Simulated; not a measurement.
**LuSb (zincblende): gap against strain (xy shear, engineering strain (angle))**

LuSb (zincblende), relaxed with r2SCAN, then strained (xy shear, engineering strain (angle); angles, axes as in the cell below) with the atoms relaxed again within the symmetry that is left. The symmetry is F-43m (No. 216, cubic); conventional cell a = 6.804 Å, 39.37 Å³ an atom. Around Lu lie 4 Sb at 2.95 Å; around Sb lie 4 Lu at 2.95 Å. All values are calculated for a non-magnetic cell, which may be hypothetical.

```
CELL_PARAMETERS angstrom
0.00000 3.40204 3.40204
3.40204 0.00000 3.40204
3.40204 3.40204 0.00000
ATOMIC_POSITIONS crystal
Lu 0.00000 0.00000 0.00000
Sb 0.25000 0.25000 0.25000
```

Gaps are the least over each mesh (PBE 6×6×6, r2SCAN 6×6×6, HSE06 4×4×4 when unstrained) and the special points, which keep their unstrained names; stress is the change from the unstrained cell, compression positive.

| strain (%) | gap, PBE (eV) | gap, r2SCAN (eV) | gap, HSE06 (eV) | edges, HSE06 | xy stress, r2SCAN (GPa) | energy rise, r2SCAN (meV/atom) |
| --- | --- | --- | --- | --- | --- | --- |
| -5.59 | 1.338 | 1.630 | 1.977 | X | +0.57 | 3.9 |
| -4.2 | 1.396 | 1.691 | 2.042 | X | +0.42 | 2.2 |
| -2.05 | 1.479 | 1.778 | 2.135 | X | +0.21 | 0.5 |
| 0.0 | 1.550 | 1.852 | 2.214 | X | 0.00 | 0.0 |

Task: Estimate the row for a strain of -5.72 %.

Result:

| strain (%) | gap, PBE (eV) | gap, r2SCAN (eV) | gap, HSE06 (eV) | edges, HSE06 | xy stress, r2SCAN (GPa) | energy rise, r2SCAN (meV/atom) |
| --- | --- | --- | --- | --- | --- | --- |
| -5.72 | 1.332 | 1.625 | 1.971 | X | +0.58 | 4.1 |

Spin-orbit coupling is left out, which matters wherever the heavy atoms make up the band edges.

The meshes of the hybrids are coarse, so their gaps aren't converged to the digits shown.

Wall time of the runs with 2 atoms in the input: PBE single point (5 runs), 2.2 to 8.2 s each; r2SCAN single point (5 runs), 4.6 to 15 s each; HSE06 single point (5 runs), 27 s to 1.7 min each. They ran on 2 to 4 threads (processor not recorded). Launch command of the longest: `dft run input.yaml --threads 4 --pin off --max-ram 3686MiB --backend cpu --events-out ev --progress --plain --runs-dir out`. Each time covers all that its run computed. The program was a development build.
